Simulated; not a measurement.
**Structures of K3H2: which is lowest?**

Plane-wave DFT with scalar-relativistic PAW potentials, cutoff 420 eV, Γ-centred meshes chosen by cell and gap, Gaussian smearing with energies taken to zero width. Every cell was relaxed (cell and atoms) in a run of its own, within the symmetry of its start. Functional: PBE.

Relaxed structures (starts from databases or built by putting these elements on another compound's sites):
A. R32, 5 atoms in the computed cell, a = 7.025 Å, c = 10.967 Å; sites (symmetry × multiplicity) K .2 × 9, H 3. × 6; start: built
B. Pn-3m, 10 atoms in the computed cell, a = 6.952 Å; sites (symmetry × multiplicity) K -42.m × 6, H .-3m × 4; start: built

**Question.** Rank them by energy. Could pressure change the order?

**Answer.**
```csv
structure,group,E − E(lowest) (meV/atom),V (Å³/atom),gap on mesh (eV)
A,R32,0.0,31.25,0.00
B,Pn-3m,171,33.59,0.00
```

A is lowest, 171 meV/atom under B. The lowest is also the densest of these, so pressure wouldn't bring one of the others in at first order. Other structures may lie lower than all of these, and vibrations aren't counted.

Timing: of two timed runs behind this (PBE cell relaxation; inputs of 5 to 10 atoms), the shorter took 49 s of wall time and the longer 50 s, on one thread of Intel Xeon Platinum 8259CL (Skylake/Cascade Lake). The hosts were shared with other jobs. The program was a development build.
